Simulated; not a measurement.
# Relaxing yttrium (simple cubic)

Theory: DFT, PBEsol, plane waves (420 eV) with PAW, scalar-relativistic. The PAW files were generated under PBE, with cores re-solved for the functional.

k-point mesh 10×10×10, Fermi-Dirac smearing 0.1 eV, no spin polarisation. Cell and atoms relax.

Starting structure:

```
CELL_PARAMETERS angstrom
3.29127 0.00000 0.00000
0.00000 3.29127 0.00000
0.00000 0.00000 3.29127
ATOMIC_POSITIONS crystal
Y 0.00000 0.00000 0.00000
```

Task: The pressure at the start is -2.1 GPa. By how much does the volume change?

Result: From 35.65 to 32.81 Å³ per atom, -8.0 %. The final cell has a = 3.201 Å.

Task: How much energy does the relaxation gain?

Result: 19.3 meV per atom.

Path of the relaxation (the plane waves are chosen anew near the end, which can shift the energy a little):

```json
{"step": "0", "E − E(final) (meV/atom)": "19.26", "V (Å³/atom)": "35.653", "P (GPa)": "-2.06", "max force (eV/Å)": "0.000"}
{"step": "1", "E − E(final) (meV/atom)": "1.83", "V (Å³/atom)": "33.661", "P (GPa)": "-0.69", "max force (eV/Å)": "0.000"}
{"step": "2", "E − E(final) (meV/atom)": "-0.04", "V (Å³/atom)": "32.744", "P (GPa)": "0.05", "max force (eV/Å)": "0.000"}
{"step": "3", "E − E(final) (meV/atom)": "-0.05", "V (Å³/atom)": "32.805", "P (GPa)": "0.00", "max force (eV/Å)": "0.000"}
{"step": "4", "E − E(final) (meV/atom)": "0.00", "V (Å³/atom)": "32.805", "P (GPa)": "0.00", "max force (eV/Å)": "0.000"}
```

Run time: the PBEsol relaxation behind this needed 2.6 s of wall time on 2 threads of Arm Neoverse V2. The command was `dft run input.yaml --threads 2 --pin off --max-ram 5120MiB --backend cpu --events-out ev --progress --plain --runs-dir out`. The host was shared, so the time is rough. The program was a development build.
